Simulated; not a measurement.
Theory: DFT PBE, scalar-relativistic, plane waves, PAW. All cells share a 420 eV cutoff and Γ-centred k meshes spaced about 0.3 Å⁻¹ or finer (0.25 for metals, 2π included). No spin polarisation.

These are static total energies at zero pressure.

Two forms of Ta4Ge were relaxed alike.

A.

```
Ta Ge
1.0
    -3.57948    3.57948    1.74213
     3.57948   -3.57948    1.74213
     3.57948    3.57948   -1.74213
Ta Ge
4 1
Direct
  0.40705 0.79930 0.20635
  0.59295 0.20070 0.79365
  0.20070 0.40705 0.60776
  0.79930 0.59295 0.39224
  0.00000 0.00000 0.00000
```

B.

```
Ta Ge
1.0
    -1.70242    1.70242    7.57300
     1.70242   -1.70242    7.57300
     1.70242    1.70242   -7.57300
Ta Ge
4 1
Direct
  0.19642 0.19642 0.00000
  0.80358 0.80358 0.00000
  0.40599 0.40599 0.00000
  0.59401 0.59401 0.00000
  0.00000 0.00000 0.00000
```

Problem. Which is lower in energy, and by how much?

Solution. B is lower, by 86 meV/atom. A has Ta and Ge ordered on bcc sites, space group I4/m (No. 87), 17.9 Å³/atom and no gap on its mesh; B has space group I4/mmm (No. 139), 17.6 Å³/atom and no gap. Counting Ta atoms around Ge (those within 1.25 times the shortest such distance or 1.15 times the sum of covalent radii; a plus sign parts nearer from farther groups), A has Ge 8+4 and B has Ge 10. In A, around Ta lie 6 Ta at 2.84–2.93 Å, 2 Ge at 2.84 Å, 3 Ta at 3.17 Å, 1 Ge at 3.25 Å and 2 Ta at 3.48 Å; Ge has 8 Ta at 2.84 Å, 4 Ta at 3.25 Å and 2 Ge at 3.48 Å. In B, Ta on its first site has 8 Ta at 2.86–2.90 Å, 1 Ge at 2.98 Å, 1 Ta at 3.17 Å and 4 Ta at 3.40 Å; around Ta on its second site lie 4 Ge at 2.80 Å, 5 Ta at 2.85–2.86 Å, 1 Ta at 3.17 Å and 4 Ta at 3.40 Å; Ge is surrounded by 8 Ta at 2.80 Å, 2 Ta at 2.98 Å and 4 Ge at 3.40 Å. Both come from trial cells of a structure search.

These runs have no spin–orbit coupling, which can matter for Ta. Cells relaxed within their symmetry can be saddle points.

Wall time of the runs, where recorded: PBE cell relaxation (2 runs, 5 atoms), 3.4 to 3.6 min each on one thread; PBE phonon run, 19 min on 3 threads. They ran on AMD EPYC 7R43 (Zen 3). Launch command of the longest: `dft run input.yaml --threads 3 --pin off --max-ram 7680MiB --backend cpu --events-out ev --progress --plain --runs-dir out`. The times give a sense of scale, and aren't a controlled comparison. The hosts were shared, and the program was a development build.
